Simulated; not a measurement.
Charge transition levels of H started at a second open point in α-quartz SiO2

Supercell of 73 atoms (a = 9.902 Å, b = 9.902 Å, c = 10.886 Å, α = 90.00°, β = 90.00°, γ = 120.00°), the single k point (¼, ¼, ¼) without its symmetry partners, the program with PAW and plane waves, without spin–orbit coupling. Each charge state was relaxed with PBEsol; other functionals are single points on PBEsol atoms; where several starts ran, each row takes the lowest. The valence top and gap of the host come from its small cell on a dense mesh, with the band extrema sought between the mesh points, lined up by the mean potential. Energies hold the monopole and alignment terms (assumed dielectric constant 4.5) and put the Fermi level at the host's valence top.

PBEsol (host gap 5.72 eV):

```tsv
charge	energy less that of q = +1 (eV)	moment (μB)	nearest atoms to the placed atom or the middle of the vacant sites (Å)
+1	0.000	0 (no spin)	O 1.04, O 1.64, Si 2.35, Si 2.38
0	4.461	1.0	O 2.34, O 2.34, O 2.36, O 2.37
−1	7.791	0 (no spin)	Si 1.53, O 2.21, O 2.26, O 2.34
```

Q: Where do the PBEsol transition levels lie? A level (q/q′) is [E(q′) − E(q)]/(q − q′).

A: Among the charges computed, from the valence top: (+1/−1) at 3.90 eV. The state 0 is never the lowest among those computed.

HSE06 (host gap 7.67 eV):

| charge | energy less that of q = +1 (eV) | moment (μB) | nearest atoms to the placed atom or the middle of the vacant sites (Å) |
| --- | --- | --- | --- |
| +1 | 0.000 | 0 (no spin) | O 1.04, O 1.64, Si 2.35, Si 2.38 |
| 0 | 5.588 | 1.0 | O 2.34, O 2.34, O 2.36, O 2.37 |
| −1 | 10.247 | 0 (no spin) | Si 1.53, O 2.21, O 2.26, O 2.34 |

Q: Where do the HSE06 transition levels lie? A level (q/q′) is [E(q′) − E(q)]/(q − q′).

A: Among the charges computed, from the valence top: (+1/−1) at 5.12 eV. The state 0 is never the lowest among those computed.

Q: By HSE06 the formation energies against the elements at the valence top are -2.84 eV (q = +1), 2.74 eV (q = 0), 7.40 eV (q = −1). Which of these states is stable with the Fermi level 3.83 eV above the valence top?

A: E(q) + q·E_F gives 0.99 eV (q = +1), 2.74 eV (q = 0), 3.57 eV (q = −1), so q = +1 (charges beyond the list could lie lower).

Semilocal functionals tend to spread a hole or an electron that a hybrid traps, and a hybrid on PBEsol atoms lacks the distortion that traps it.

Each state relaxed from few starts and may have missed a lower structure; the structure can change with the charge, also beyond the atoms listed.

Hydrogen behaves here as an amphoteric negative-U centre: both functionals put the proton lowest below the (+1/−1) level and the hydride lowest above it, with the neutral atom never lowest. The reason is chemical. The proton binds to an oxygen lone pair, and the second oxygen at 1.64 Å suggests a strong hydrogen bond that stretches the O–H bond. The hydride instead donates its electron pair to an electropositive silicon, with Si–H at 1.53 Å. Neutral hydrogen has no comparable partner in a closed-shell, fully bonded oxide, and its moment and distant oxygen neighbours fit a nearly free atom in a void. Bonding in the two charged states thus outweighs the cost of pairing electrons on hydrogen.

The level lies in the upper half of the gap with both functionals; its rise from 3.90 to 5.12 eV in HSE06 probably reflects largely a lower valence top. The ordering does not exclude atomic hydrogen as a metastable species, since its lifetime depends on barriers to capture, migration and dimerisation.

Wall-clock times, where recorded: PBEsol single point (5 runs, 2 to 72 atoms), 1.5 to 27 s each on 7 to 8 threads, plus one NVIDIA GB300 GPU for 3 of the runs; PBEsol relaxation (3 runs, 73 atoms), 6.2 to 20 s each on one NVIDIA GB200 or GB300 GPU, with 8 threads; HSE06 single point (8 runs, 2 to 73 atoms), 2.8 s to 23 min each on 2 to 8 threads, plus one NVIDIA GB200 or GB300 GPU for 5 of the runs. They ran on 2 to 8 threads of Arm Neoverse V2 (where recorded), plus one NVIDIA GB200 or GB300 GPU for 11 of the runs. The times give a sense of scale, and aren't a controlled comparison. Some machines were shared, and the program was a development build.
